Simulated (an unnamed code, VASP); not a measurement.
**Two plane-wave programs on SiS2**

```xyz
3
Lattice="3.4416 0.0000 0.0000 -1.7208 2.9805 0.0000 0.0000 0.0000 32.0000" Properties=species:S:1:pos:R:3 pbc="T T T"
Si    0.0000    0.0000   16.0000
S     0.0000    1.9870   17.4635
S     0.0000    1.9870   14.5365
```

Change from the starting cell: biaxial strain +0.070, atoms relaxed.

Alike in both runs: functional PBE; dispersion D3(BJ); k mesh 12 × 12 × 1; occupations gaussian, width 0.01 eV; no spin polarisation.

The unnamed code relaxed the structure, and its values are those at the end. VASP's run is a single point on that final structure, the one shown.

|  | VASP | unnamed code |
| --- | --- | --- |
| version | VASP 6.6.1 | unnamed code |
| potentials or method | VASP PAW PBE potentials, release 64 (Si, S) | scalar-relativistic, plane waves, PAW |
| plane-wave cutoff (eV) | 520 | 420 |
| valence electrons in the cell | 16 | 16 |

The unnamed code gave:

| Item | Value |
| --- | --- |
| gap on the k mesh at the Fermi level (eV) | 0.31 |
| least direct gap on the mesh (eV) | 0.53 |
| rms of the force components (eV/Å) | 0.001 |

Task: What did VASP give for the same quantities?

Result: gap on the k mesh at the Fermi level (eV): 0.30; least direct gap on the mesh (eV): 0.54; rms of the force components (eV/Å): 0.009.

The unnamed code warned: «stress_scf_threshold_loose».
